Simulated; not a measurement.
input.yaml

```yaml
crystal:
  lattice:
    - [3.6659757812, 0.0, 0.0]
    - [-1.8329878906, 3.1748281562, 0.0]
    - [0.0, 0.0, 5.9672517717]
  atoms:
    - { symbol: Tm, position: [0.3333333333, 0.6666666667, 0.25], spin: 1.182 }
    - { symbol: Tm, position: [0.6666666667, 0.3333333333, 0.75], spin: 1.182 }
hamiltonian:
  xc: pbe
  pseudopotentials:
    kind: paw
    paw:
      Tm: "pseudopotentials/Tm.paw"
basis:
  ecutwfc: 420
  fft_grid_basis: typed
kpoints:
  mp_grid: { grid: [5, 5, 3], shift: [0, 0, 0] }
magnetization:
  spin_polarized: true
scf:
  occupations: { method: fermi_dirac, width: 0.1 }
```

Output

```
Warning: where this run starts from atoms, the 4f shell of Tm (site 0, from 0) starts with a moment of 1.50 μB, by Hund's first rule and in the place of the 1.18 μB that the deck gives it, the electrons of either spin spread evenly over its orbitals. The first iterations hold it so, then one of them chooses the order of the orbitals in the run's own bands; that SCF has its whole band count from the start. From atoms the spins of two such shells start parallel, and a state with them opposed can lie lower; the other sense is tried behind the close alone, where the run goes by scf.lower_state_search: standard or full and nothing bars that. To start from spheres of the given moment, with no order chosen, type scf.initial_density.shell_occupations: []
Warning: where this run starts from atoms, the 4f shell of Tm (site 1, from 0) starts with a moment of 1.50 μB, by Hund's first rule and in the place of the 1.18 μB that the deck gives it, the electrons of either spin spread evenly over its orbitals. The first iterations hold it so, then one of them chooses the order of the orbitals in the run's own bands; that SCF has its whole band count from the start. From atoms the spins of two such shells start parallel, and a state with them opposed can lie lower; the other sense is tried behind the close alone, where the run goes by scf.lower_state_search: standard or full and nothing bars that. To start from spheres of the given moment, with no order chosen, type scf.initial_density.shell_occupations: []
Engine: dft, x86_64-unknown-linux-gnu
Pseudopotentials: kind: paw
Pseudopotential: Tm, paw, valence charge 23, recommended cutoff 420 eV (normal) 
Functional definition: PBE
  parameter kappa = 0.804
  parameter beta = 0.06672455060314922
  exchange = pbe_x(kappa = kappa, mu = beta*pi^2/3)
  correlation = pbe_c(beta = beta)
Crystal: 2 atoms, lattice volume = 69.452 Å³
Basis set: ecut = 420 eV, 1363 PW (Γ)
Bands: 30, of which v1, the nominal top of the filled ones, is band 23 counted from 1 (22 counted from 0)
Symmetry: 24 space group operations
Space group: P63/mmc (ITA 194), of the structure as read, at distance tolerance 4.1e-5 Å
Magnetic group: BNS 194.263 (UNI 1493), of the structure as read, at distance tolerance 4.1e-5 Å
k-points: 10 of 75
Non-local potential: Tm, projectors of the file, l = 0: 3, l = 1: 2, l = 2: 2, l = 3: 3
PAW form: soft (Blöchl's): semilocal exchange-correlation on the pseudo side does not see the compensation charge
PAW one-centre angular grid: Tm, 590 points (default); XC on 64 Gauss nodes
Initial density: superposition of atomic densities (chi_scale 0.1, normalization cell)
Initial wavefunctions: pseudopotential atomic-orbital guess
Functional: x = pbe(κ = 0.804, μ = 0.2195149727645171), c = pbe(β = 0.06672455060314922)
iter 1 solved again at ethr=2.05e-3 eV; its pass at ethr=3.10e-3 eV (dr2=9.44e-1 eV) is discarded
SCF iter   1: F=—  HF=-25823.293673 eV  |F-HF|=—  |Δ(HF+E_count)|=         —  Δρ=1.61e-2 (↑1.61e-2 ↓5.06e-3)  dr2=1.52e-1  dr2_m=5.54e-2  M=2.670 μB ∫|m|=2.805 μB  β_m=0.30  ethr=2.05e-3  ⟨swp⟩=1.1  Hψ=3303  notcnv=0
spin=Collinear: Kerker preconditioning applied to the charge; magnetization (m = ρ↑ − ρ↓) channel mixes plain (no charge-response kernel on spin).
SCF iter   2: F=—  HF=-25823.455206 eV  |F-HF|=—  |Δ(HF+E_count)|=   1.62e-1  Δρ=1.01e-2 (↑1.01e-2 ↓7.30e-3)  dr2=5.15e-2  dr2_m=4.15e-2  M=2.616 μB ∫|m|=2.788 μB  β_m=0.54  ethr=3.30e-4  ⟨swp⟩=2.5  Hψ=1125  notcnv=0
SCF iter   3: F=—  HF=-25823.354395 eV  |F-HF|=—  |Δ(HF+E_count)|=   1.01e-1  Δρ=6.06e-3 (↑6.06e-3 ↓3.93e-3)  dr2=2.15e-2  dr2_m=1.33e-2  M=2.522 μB ∫|m|=2.780 μB  β_m=0.61  ethr=1.12e-4  ⟨swp⟩=2.0  Hψ=1168  notcnv=0  defer=1
SCF iter   4: F=—  HF=-25823.537990 eV  |F-HF|=—  |Δ(HF+E_count)|=   1.84e-1  Δρ=7.36e-3 (↑1.53e-3 ↓7.36e-3)  dr2=2.90e-2  dr2_m=6.67e-3  M=2.396 μB ∫|m|=2.735 μB  β_m=0.57  ethr=4.68e-5  ⟨swp⟩=2.5  Hψ=1122  notcnv=0  defer=1
...
SCF iter  12: F=—  HF=-25823.372009 eV  |F-HF|=—  |Δ(HF+E_count)|=   6.73e-4  Δρ=8.20e-4 (↑1.72e-4 ↓8.20e-4)  dr2=3.89e-4  dr2_m=7.49e-5  M=2.270 μB ∫|m|=2.793 μB  β_m=0.90  ethr=6.10e-7  ⟨swp⟩=3.2  Hψ=3405  notcnv=0
SCF iter  13: F=—  HF=-25823.372481 eV  |F-HF|=—  |Δ(HF+E_count)|=   4.72e-4  Δρ=4.04e-4 (↑1.20e-4 ↓4.04e-4)  dr2=1.18e-4  dr2_m=1.38e-5  M=2.263 μB ∫|m|=2.786 μB  β_m=0.95  ethr=6.10e-7  ⟨swp⟩=2.0  Hψ=2602  notcnv=0
SCF iter  14: F=—  HF=-25823.372667 eV  |F-HF|=—  |Δ(HF+E_count)|=   1.86e-4  Δρ=1.24e-4 (↑3.16e-5 ↓1.24e-4)  dr2=1.35e-5  dr2_m=1.66e-6  M=2.257 μB ∫|m|=2.780 μB  β_m=0.98  ethr=2.58e-7  ⟨swp⟩=3.5  Hψ=3618  notcnv=0
SCF iter  15: F=—  HF=-25823.372683 eV  |F-HF|=—  |Δ(HF+E_count)|=   1.63e-5  Δρ=1.89e-5 (↑7.73e-6 ↓1.89e-5)  dr2=2.36e-7  dr2_m=5.01e-8  M=2.254 μB ∫|m|=2.777 μB  β_m=0.96  ethr=2.93e-8  ⟨swp⟩=3.1  Hψ=3368  notcnv=0
SCF iter  16: F=—  HF=-25823.372683 eV  |F-HF|=—  |Δ(HF+E_count)|=   5.93e-8  Δρ=1.40e-5 (↑2.38e-6 ↓1.40e-5)  dr2=8.10e-8  dr2_m=3.11e-8  M=2.255 μB ∫|m|=2.777 μB  β_m=0.98  ethr=5.12e-10  ⟨swp⟩=2.8  Hψ=2935  notcnv=0
SCF iter  17: F=—  HF=-25823.372684 eV  |F-HF|=—  |Δ(HF+E_count)|=   3.39e-7  Δρ=1.82e-6 (↑5.77e-7 ↓1.82e-6)  dr2=1.63e-9  dr2_m=3.86e-10  M=2.255 μB ∫|m|=2.777 μB  β_m=0.99  ethr=1.76e-10  ⟨swp⟩=3.0  Hψ=3365  notcnv=0
SCF iter  18: F=-25823.372684 eV  HF=-25823.372684 eV  |F-HF|=1.58e-9  |Δ(HF+E_count)|=   2.80e-8  Δρ=3.53e-6 (↑4.74e-7 ↓3.53e-6)  dr2=7.28e-9  dr2_m=1.56e-9  M=2.255 μB ∫|m|=2.778 μB  ethr=3.54e-12  ⟨swp⟩=3.1  Hψ=6407  notcnv=0
SCF 2 converged in 18 iterations: F = -25823.372684 eV  dr2 = 7.28e-9
SCF converged after 18 iterations
Magnetization: 2.2549 μB (24.1274 up, 21.8726 down)
Absolute magnetization: 2.7703 μB (∫|ρ↑−ρ↓|, with the PAW one-centre terms)
Spin contamination: 0.1966 ħ² per cell (⟨S²⟩ above its minimum at these occupations)
Per-site moments (μB) at R_I (Å): [(1.2008300196752424, 1.508973051097958), (1.2008300196752408, 1.508973051097958)]
Free energy (F): -25823.372684 eV
Harris-Foulkes:  -25823.372684 eV  (|F-HF|=1.58e-9)
Internal energy: -25822.913423 eV  (E = F + TS)
E sigma→0 (E₀):  -25823.143053 eV
Entropy (-TS):   -0.459261 eV (-229.630 meV/atom)
Fermi energy:    10.703563 eV
--- Per-component energies (eV) ---
  E_band       = -20.910337
  E_kinetic    = 703.201617
  E_local      = -12601.954184  (includes V_loc(G=0)·N_el)
  E_nonlocal   = 2991.199172
  E_hartree    = 5292.928798
  E_xc         = -331.165636
  E_vxc        = -389.349457  (∫ρ·V_xc dr)
  E_paw        = -15133.749673  (= ΣΔE_a)
  E_vpaw       = -1309.877258  (= ΣTr[D̂ρ^β])
  E_aug_tail   = -0.000022  (compensation charges beyond the density's cutoff)
  E_ewald      = -6743.373495
  E_smearing   = -0.459261  (= −TS)
  E_closure    = -0.000000  (closes the sum)
  Σ components = -25823.372684   (vs F -25823.372684, Δ=0.00e0)
--- Band table (eV; the first three rows and the last of 48) ---
  k-point 0 ↑: bands = ["-39.7908", "-39.7677", "-13.2512", "-12.9105", "-12.9102", "-12.8544", "-12.8543", "-12.8411", "5.6420", "8.8996", "9.1232", "9.1376", "9.1439", "9.1747", "9.1918", "9.1990", "9.5193", "9.5236", "9.5692", "9.5702", "9.6125", "9.6182", "9.6211", "9.6217", "11.2975", "13.4075", "13.4110", "13.4434", "14.0133", "14.0180"]
  k-point 1 ↑: bands = ["-39.7850", "-39.7735", "-13.1523", "-12.9475", "-12.8966", "-12.8963", "-12.8685", "-12.8683", "6.2981", "7.8811", "9.1109", "9.1150", "9.1607", "9.1803", "9.1840", "9.1920", "9.5077", "9.5135", "9.5789", "9.5897", "9.6048", "9.6196", "9.6217", "9.6325", "11.7295", "12.7907", "13.2891", "13.2927", "13.6065", "13.6106"]
  k-point 2 ↑: bands = ["-39.7837", "-39.7645", "-13.2022", "-13.0173", "-12.9634", "-12.9435", "-12.8720", "-12.8615", "6.4671", "9.1262", "9.1334", "9.1561", "9.1765", "9.1921", "9.2139", "9.4550", "9.5249", "9.5300", "9.5600", "9.5820", "9.5889", "9.5928", "9.6305", "9.8632", "10.9592", "12.1502", "13.0769", "13.6973", "14.0400", "14.2371"]
  k-point 23 ↓: bands = ["-39.2372", "-39.2347", "-12.8703", "-12.8405", "-12.7215", "-12.6665", "-12.6023", "-12.5677", "9.5800", "9.9300", "10.1248", "10.1506", "10.1740", "10.1911", "10.2049", "10.2049", "10.2848", "10.3467", "10.5464", "10.5794", "10.6107", "10.6287", "10.7225", "10.7311", "11.0937", "11.1498", "11.8222", "12.1341", "13.7717", "15.0921"]
```

Open f shells have many self-consistent states, so the state found may not be the lowest.

The run behind this (2 atoms in its input) took 11 s of wall time on 4 threads (processor not recorded). The program was a development build.
